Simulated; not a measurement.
NaCuS2: reading a single point

```
CELL_PARAMETERS angstrom
1.69195 2.93054 0.00000
-1.69195 2.93054 0.00000
0.00000 -1.95369 7.08603
ATOMIC_POSITIONS crystal
Cu 0.00000 0.00000 0.00000
S 0.61000 0.61000 0.83000
Na 0.83000 0.83000 0.49000
S 0.40000 0.40000 0.20000
```

Single point with PBE, spin-orbit coupling. Cutoff 420 eV, PAW datasets, 8×8×4 Γ-centred k mesh, fermi-dirac filling (width 0.1 eV).

The state carries no moments; the state need not be the lowest.

- Forces: The largest is on S2: 1.08 eV/Å, components (0.00, 0.00, -1.08). It makes 122° with the line to a nearest neighbour, Cu1 at 2.30 Å.
- Charges: Bader charges in e: Na +0.81, Cu +0.70, S -0.79 to -0.73. In the mean Na gives up most and S takes most.
- Stress: The pressure is 4.0 GPa (compression positive), so with the atoms held at these fractions the cell would first expand; the forces are large, so a full relaxation may end otherwise. The principal stresses -0.7, 6.4, 6.4 GPa differ, so its shape would change too.
- Electronic structure: It is a metal, with about 3.9 states/eV a cell as the mean within 0.25 eV of the Fermi level, mostly S p (70 %) and Cu d (24 %).

Origin: a known structure type with other elements, at an estimated volume, so it need not be a known compound. Caveats: the SCF threshold is loose for a stress.

The run behind this (4 atoms in its input) took 2 min of wall time on 2 threads (processor not recorded). The program was a development build.
